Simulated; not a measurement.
# Is this RbCl structure a true minimum?

It comes from a database structure that was distorted and then relaxed.

Theory: DFT PBE, scalar-relativistic, plane waves, PAW. Cutoff 420 eV; k points 6×6×6 on the computed 2-atom cell (Γ-centred); Gaussian smearing, width 0.02 eV; no spin polarisation.

The cell below (2 atoms, space group Fm-3m (No. 225)) is relaxed within its symmetry.

```
CELL_PARAMETERS angstrom
0.00000 3.34947 3.34947
3.34947 0.00000 3.34947
3.34947 3.34947 0.00000
ATOMIC_POSITIONS crystal
Rb 0.00000 0.00000 0.00000
Cl 0.50000 0.50000 0.50000
```

For the test a repeat of it with 4 atoms (edges 4.74, 4.74, 8.20 Å) was strained at random (σ = 1.5 % a component), the atoms were moved at random (σ = 0.05 Å), and all was relaxed again on a coarse 4×4×4 mesh (in the run’s order of axes) with 0.10 eV smearing, with no symmetry imposed.

Task: Is the structure stable against such a distortion?

Result: It returns, within 1 meV/atom of the unmoved cell on that mesh and with the same symmetry when read at 0.1 Å (P1 at 0.01 Å, so small strains and shifts remain). So it is stable against the distortions that fit this cell and that this random move excites. Modes that don't fit the cell aren't tested.

Wall times, where recorded: PBE single point (4 atoms), 4.5 s; PBE cell relaxation (2 runs, 2 to 4 atoms), 4.7 to 79 s each. They ran on one thread of Arm Neoverse N1. Launch command: `dft run input.yaml --threads 1 --pin off --max-ram 2560MiB --backend cpu --events-out ev --progress --plain --runs-dir out`. This isn't a like-for-like benchmark. The hosts were shared, and the program was a development build.
